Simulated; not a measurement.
Structure: Al3SbN2, ordered on the zincblende lattice (Imm2) with 6 atoms a cell, at its r2SCAN minimum. It is orthorhombic, Imm2 (No. 44); conventional cell a = 3.116 Å, b = 10.967 Å, c = 5.059 Å, 14.41 Å³ an atom. Around N lie 4 Al at 1.89–2.04 Å; around Al lie 3 N at 1.89–1.90 Å and 1 Sb at 2.69 Å; around Sb lie 6 Al at 2.69–3.11 Å and 2 Sb at 3.12 Å; around Al lie 2 N at 2.04 Å and 4 Sb at 2.84–3.11 Å.

```cif
data_structure
_symmetry_space_group_name_H-M 'Imm2'
_symmetry_Int_Tables_number 44
_cell_length_a 3.1164
_cell_length_b 10.9667
_cell_length_c 5.0588
_cell_angle_alpha 90.000
_cell_angle_beta 90.000
_cell_angle_gamma 90.000
_cell_volume 172.89
loop_
_atom_site_label
_atom_site_type_symbol
_atom_site_symmetry_multiplicity
_atom_site_Wyckoff_symbol
_atom_site_fract_x
_atom_site_fract_y
_atom_site_fract_z
_atom_site_occupancy
N1 N 4 d 0.00000 0.31510 0.98159 1
Al1 Al 4 d 0.50000 0.29213 0.18747 1
Sb1 Sb 2 a 0.00000 0.00000 0.97161 1
Al2 Al 2 b 0.50000 0.00000 0.44026 1
```

The questions ask for values computed with a plane-wave code on this geometry. No magnetic order and no zero-point or thermal motion; the cell was built from a prototype and may be hypothetical.

Given (10×10×10 mesh): PBE gives no gap: the lowest nominally empty band dips 2.77 eV below the top of the last filled one (its bottom at X–F₀ (0.50 of the way from X), the top at Γ–Λ₀ (0.80 of the way from Γ)), so the cell is a metal or semimetal at this level.

Question: Estimate the gap with PBE+SOC on 10×10×10.

Answer: PBE+SOC gives no gap: the lowest nominally empty band dips 2.78 eV below the top of the last filled one (its bottom at X–F₀ (0.50 of the way from X), the top at Γ–Λ₀ (0.80 of the way from Γ)), so the cell is a metal or semimetal at this level.

Question: Estimate the gap with r2SCAN on 10×10×10.

Answer: With r2SCAN the bands overlap by 3.10 eV (counted from 1, band 17 peaks at Γ–Λ₀ (0.80 of the way from Γ) and band 18 bottoms out at X–F₀ (0.50 of the way from X)): no gap.

Question: What do these levels agree on?

Answer: No level opens a gap, but no hybrid is among them, and semilocal functionals can close a real gap.

Only the levels marked +SOC include spin-orbit coupling.

Where an edge lies off the special points, it is a point of the mesh or the k point where a search put PBE's edge or least direct gap, reused for the other functionals, whose own edges may lie a little apart.

Time and hardware: 5 timed runs behind this (inputs of 6 atoms) took 14 to 90 s of wall time each (median 68 s), on 4 threads of Arm Neoverse V1. For example: PBE band structure, 14 s; r2SCAN single point, 25 s; PBE relaxation, 82 s; r2SCAN relaxation, 90 s. Launch command: `dft run input.yaml --threads 4 --pin off --max-ram 6451MiB --backend cpu --events-out ev --progress --plain --runs-dir out`. This isn't a like-for-like benchmark. The hosts were shared, and the program was a development build.
